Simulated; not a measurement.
All numbers below come from DFT PBE, scalar-relativistic, plane waves, PAW. Settings: cutoff 420 eV, Γ-centred meshes spaced at most about 0.3 Å⁻¹, and about 0.25 Å⁻¹ or finer for metals (2π included), Gaussian smearing. No spin polarisation in the final relaxations.

Temperature and zero-point effects are left out.

Two forms of SnPb3S4 were relaxed alike.

A.

```xyz
8
Lattice="-2.9864 2.9864 5.9721 2.9864 -2.9864 5.9721 2.9864 2.9864 -5.9721" Properties=species:S:1:pos:R:3 pbc="T T T"
Sn    0.0000    0.0000    0.0000
Pb    0.0000    0.0000    5.9721
Pb    0.0000    2.9864    2.9860
Pb    2.9864    0.0000    2.9860
S     0.0000    0.0000    9.0071
S     0.0000    0.0000    2.9370
S     0.0000    2.9864    0.0000
S     2.9864    0.0000    0.0000
```

B.

```xyz
8
Lattice="4.2233 0.0000 0.0000 0.0000 4.2233 0.0000 0.0000 0.0000 11.9452" Properties=species:S:1:pos:R:3 pbc="T T T"
Sn    0.0000    0.0000    0.0000
Pb    2.1116    2.1116    2.9659
Pb    0.0000    0.0000    5.9726
Pb    2.1116    2.1116    8.9793
S     0.0000    0.0000    9.0115
S     2.1116    2.1116    0.0000
S     0.0000    0.0000    2.9337
S     2.1116    2.1116    5.9726
```

Task: Which arrangement of the elements on these sites is preferred, and by what margin?

Result: They are level within the accuracy (under 1 meV/atom apart). The two share one framework of sites and differ in which element sits where. A has Sn and Pb ordered on rock salt sites, space group I4/mmm (No. 139), 26.6 Å³/atom and no gap on its mesh; B has Sn and Pb ordered on rock salt sites, space group P4/mmm (No. 123), 26.6 Å³/atom and no gap. Counting S atoms around Pb and Sn (those within 1.25 times the shortest such distance or 1.15 times the sum of covalent radii, 1.27 where that leaves under three; the shortest distance is added where it exceeds 1.18 times the sum of covalent radii), A and B both have Sn 6 from 2.9 Å, Pb 6 from 3.0 Å. In A, Sn is surrounded by 6 S at 2.94–2.99 Å; around Pb on a site of symmetry 4/mmm lie 6 S at 2.99–3.04 Å; around S on a site of symmetry 4mm lie 1 Sn at 2.94 Å and 5 Pb at 2.99–3.04 Å; 2 more sites not described. In B, around Sn lie 6 S at 2.93–2.99 Å; Pb on a site of symmetry 4mm is surrounded by 6 S at 2.97–3.01 Å; around S on a site of symmetry 4mm lie 1 Sn at 2.93 Å and 5 Pb at 2.99–3.04 Å; 3 more sites not described. Both come from invented guesses.

These runs have no spin–orbit coupling, which can matter for Pb. The zero gap of P4/mmm may come from the functional, which often closes small gaps. Cells relaxed within their symmetry can be saddle points.

Of two of the runs behind this (PBE cell relaxation; inputs of 8 atoms), the shorter needed 22 s of wall time and the longer 34 s, on one thread of AMD EPYC 9R45 (Zen 5). Launch command: `dft run input.yaml --threads 1 --pin off --max-ram 2560MiB --backend cpu --events-out ev --progress --plain --runs-dir out`. The hosts were shared with other jobs. The program was a development build.
